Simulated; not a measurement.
## Eigenvalues along a path: InTe

```
In Te
1.0
     0.00000    2.79837    2.79837
     2.79837    0.00000    2.79837
     2.79837    2.79837    0.00000
In Te
1 1
Cartesian
  0.0000 0.0000 0.0000
  2.7984 2.7984 2.7984
```

The base volume is that of a database entry, with shape and atoms relaxed on PAW files at held volume, so it needn't be at zero pressure; the structure needn't be the stable phase, at rest or compressed.

Computed with an electronic-structure code; functional r²SCAN, scalar-relativistic. Settings: a Γ-centred 10×10×10 k mesh, Fermi–Dirac smearing of 0.05 eV, no spin polarisation. Methods: LAPW: all electrons, basis error target 1 meV/atom.

This run: volume at 0.75 of the series' base cell.

Spin–orbit coupling is left out, which matters for the heavy atoms.

Path points, in fractions of the reciprocal vectors: Γ (0.000, 0.000, 0.000), X (0.500, 0.000, 0.500), U (0.625, 0.250, 0.625), K (0.375, 0.375, 0.750), L (0.500, 0.500, 0.500), W (0.500, 0.250, 0.750). The distance column jumps between branches of the path. Levels in eV from the Fermi level; bands 14 to 25, counted from the lowest band of the run. The gap is zero, the pressure 32.8 GPa.

```
# k(1/Å) point b14 b15 b16 b17 b18 b19 b20 b21 b22 b23 b24 b25
0.000 Γ -16.51 -16.51 -16.46 -16.46 -16.46 -16.12 -2.88 -2.88 -2.88 -0.51 5.19 5.19
0.187 - -16.54 -16.51 -16.46 -16.45 -16.45 -15.99 -3.65 -3.10 -3.10 0.55 4.17 4.37
0.374 - -16.66 -16.50 -16.47 -16.43 -16.43 -15.55 -4.76 -3.64 -3.64 0.97 3.20 3.38
0.561 - -16.83 -16.49 -16.49 -16.41 -16.41 -14.83 -5.74 -4.29 -4.29 -1.29 2.59 5.46
0.748 - -17.00 -16.50 -16.47 -16.38 -16.38 -13.88 -6.67 -4.87 -4.87 -3.24 2.03 7.21
0.936 - -17.12 -16.51 -16.46 -16.35 -16.35 -12.87 -7.68 -5.26 -5.26 -4.39 1.70 8.23
1.123 X -17.17 -16.52 -16.46 -16.34 -16.34 -12.34 -8.25 -5.40 -5.40 -4.74 1.59 8.74
1.189 - -17.16 -16.51 -16.46 -16.34 -16.34 -12.34 -8.24 -5.74 -5.37 -4.40 1.65 8.57
1.255 - -17.15 -16.51 -16.47 -16.35 -16.34 -12.35 -8.18 -6.27 -5.30 -3.89 1.84 8.12
1.321 - -17.13 -16.51 -16.48 -16.35 -16.35 -12.36 -8.09 -6.80 -5.18 -3.38 2.16 7.54
1.387 - -17.10 -16.50 -16.50 -16.36 -16.35 -12.39 -7.97 -7.30 -5.02 -2.91 2.59 6.90
1.453 - -17.06 -16.52 -16.49 -16.37 -16.35 -12.45 -7.81 -7.73 -4.82 -2.48 3.13 6.25
1.520 U -17.02 -16.53 -16.48 -16.38 -16.36 -12.54 -8.09 -7.62 -4.58 -2.08 3.73 5.59
2.207 K -17.02 -16.53 -16.48 -16.38 -16.36 -12.54 -8.09 -7.62 -4.58 -2.08 3.73 5.59
2.406 - -16.88 -16.59 -16.45 -16.42 -16.38 -13.09 -8.57 -6.87 -3.67 -0.98 3.76 4.76
2.604 - -16.75 -16.61 -16.45 -16.43 -16.40 -13.96 -8.17 -5.92 -2.66 0.16 2.38 3.96
2.802 - -16.63 -16.60 -16.46 -16.43 -16.42 -14.84 -7.14 -4.86 -2.08 1.50 2.00 2.97
3.001 - -16.57 -16.56 -16.46 -16.44 -16.44 -15.54 -5.69 -3.86 -2.30 1.88 2.99 3.05
3.199 - -16.53 -16.52 -16.46 -16.45 -16.45 -15.98 -4.02 -3.13 -2.71 0.53 4.41 4.61
3.398 Γ -16.51 -16.51 -16.46 -16.46 -16.46 -16.12 -2.88 -2.88 -2.88 -0.51 5.19 5.19
3.560 - -16.52 -16.52 -16.46 -16.45 -16.45 -16.03 -3.79 -2.86 -2.86 0.24 4.52 5.00
3.722 - -16.54 -16.54 -16.47 -16.44 -16.44 -15.75 -5.36 -2.79 -2.79 1.14 3.98 3.98
3.884 - -16.57 -16.57 -16.47 -16.42 -16.42 -15.31 -6.93 -2.68 -2.68 1.33 2.91 2.91
4.046 - -16.60 -16.60 -16.48 -16.40 -16.40 -14.76 -8.34 -2.53 -2.53 1.12 2.02 2.02
4.208 - -16.63 -16.63 -16.49 -16.39 -16.39 -14.21 -9.42 -2.38 -2.38 0.91 1.42 1.42
4.370 L -16.63 -16.63 -16.49 -16.38 -16.38 -13.95 -9.85 -2.32 -2.32 0.83 1.20 1.20
4.502 - -16.66 -16.63 -16.49 -16.39 -16.38 -13.86 -9.78 -2.94 -2.58 0.80 1.08 1.75
4.635 - -16.74 -16.61 -16.48 -16.41 -16.38 -13.61 -9.58 -4.08 -3.31 0.42 1.31 3.19
4.767 - -16.84 -16.59 -16.46 -16.42 -16.37 -13.24 -9.24 -5.21 -4.32 0.34 1.64 4.75
4.899 - -16.93 -16.58 -16.45 -16.43 -16.36 -12.85 -8.75 -6.17 -5.38 0.42 2.04 5.60
5.032 - -16.99 -16.56 -16.44 -16.44 -16.35 -12.53 -8.14 -6.83 -6.38 0.54 2.44 5.30
5.164 W -17.01 -16.56 -16.44 -16.44 -16.34 -12.40 -7.58 -7.07 -7.07 0.59 2.63 5.11
5.257 - -17.02 -16.55 -16.46 -16.42 -16.34 -12.40 -7.50 -7.41 -6.71 -0.03 3.31 4.18
5.351 - -17.06 -16.53 -16.48 -16.39 -16.34 -12.38 -7.70 -7.29 -6.34 -1.11 3.35 4.53
5.445 - -17.10 -16.50 -16.50 -16.37 -16.34 -12.37 -7.93 -6.94 -5.98 -2.20 2.63 5.85
5.538 - -17.13 -16.51 -16.48 -16.36 -16.34 -12.35 -8.11 -6.46 -5.68 -3.23 2.08 7.15
5.632 - -17.16 -16.51 -16.47 -16.35 -16.34 -12.34 -8.22 -5.87 -5.47 -4.15 1.72 8.25
5.725 X -17.17 -16.52 -16.46 -16.34 -16.34 -12.34 -8.25 -5.40 -5.40 -4.74 1.59 8.74
```

Run time: the run behind this (2 atoms in its input) took 22 s of wall time on one thread of Intel Xeon Platinum 8259CL (Skylake/Cascade Lake), with a peak memory of 0.62 GiB. Launch command: `dft run input.yaml --threads 1 --pin off --max-ram 2048MiB --backend cpu --events-out ev --progress --plain --runs-dir out`. The host was shared with other jobs. The program was a development build.
